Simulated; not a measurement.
The calculation used an electronic-structure code, DFT PBE, scalar-relativistic, plane waves, PAW. All cells share a 420 eV cutoff and Γ-centred k meshes spaced about 0.3 Å⁻¹ or finer (0.25 for metals, 2π included). Collinear spin where magnetic atoms keep a moment.

These are static total energies at zero pressure.

Two forms of Ta2MnSb2O were relaxed alike.

A. (ferromagnetic moments up to 3.5 μB)

```
CELL_PARAMETERS angstrom
2.37366 1.37043 6.65203
-2.37366 1.37043 6.65203
0.00000 -2.74086 6.65203
ATOMIC_POSITIONS crystal
Ta 0.09650 0.09650 0.09650
Ta 0.90350 0.90350 0.90350
Mn 0.50000 0.50000 0.50000
Sb 0.75549 0.75549 0.75549
Sb 0.24451 0.24451 0.24451
O 0.00000 0.00000 0.00000
```

B. (no moments)

```
CELL_PARAMETERS angstrom
4.26673 0.00000 0.00000
0.00000 4.26673 0.00000
0.00000 0.00000 6.00690
ATOMIC_POSITIONS crystal
Ta 0.50000 0.00000 0.03707
Ta 0.00000 0.50000 0.03707
Mn 0.00000 0.00000 0.76468
Sb 0.50000 0.00000 0.52095
Sb 0.00000 0.50000 0.52095
O 0.00000 0.00000 0.08780
```

Task: Which would you expect to be lower, and how large is the difference?

Result: B is lower, by 14 meV/atom. A has space group R-3m (No. 166), 21.6 Å³/atom and no gap on its mesh; B has space group P4mm (No. 99), 18.2 Å³/atom and no gap. Counting Mn, Sb or Ta atoms around O (for each partner element, those within 1.25 times its shortest distance or 1.15 times the sum of covalent radii, where it is the nearest in units of that sum or under 1.3), A has O 2 and B has O 5. B holds Sb–Sb nets (shortest 3.02 Å); in A the shortest Sb–Sb distance is 4.14 Å. Their magnetic states differ too. The denser one is the lower, and pressure would at first widen the difference. Both come from trial cells of a structure search.

The k mesh leaves some 4 meV/atom of noise in the energy of each metallic cell. Spin–orbit coupling, which can matter for Sb and Ta, is left out. No Hubbard U is applied to the 3d shell of Mn. Another magnetic order may lie lower. Trial moments fell under 0.15 μB along the way in P4mm; another start might hold them. Cells relaxed within their symmetry can be saddle points.

Cost: 3 of the runs behind this (PBE cell relaxation; inputs of 6 atoms) took 3 to 18 min of wall time each, on one thread of Arm Neoverse V2. Launch command: `dft run input.yaml --threads 1 --pin off --max-ram 2560MiB --backend cpu --events-out ev --progress --plain --runs-dir out`. The hosts were shared with other jobs. The program was a development build.
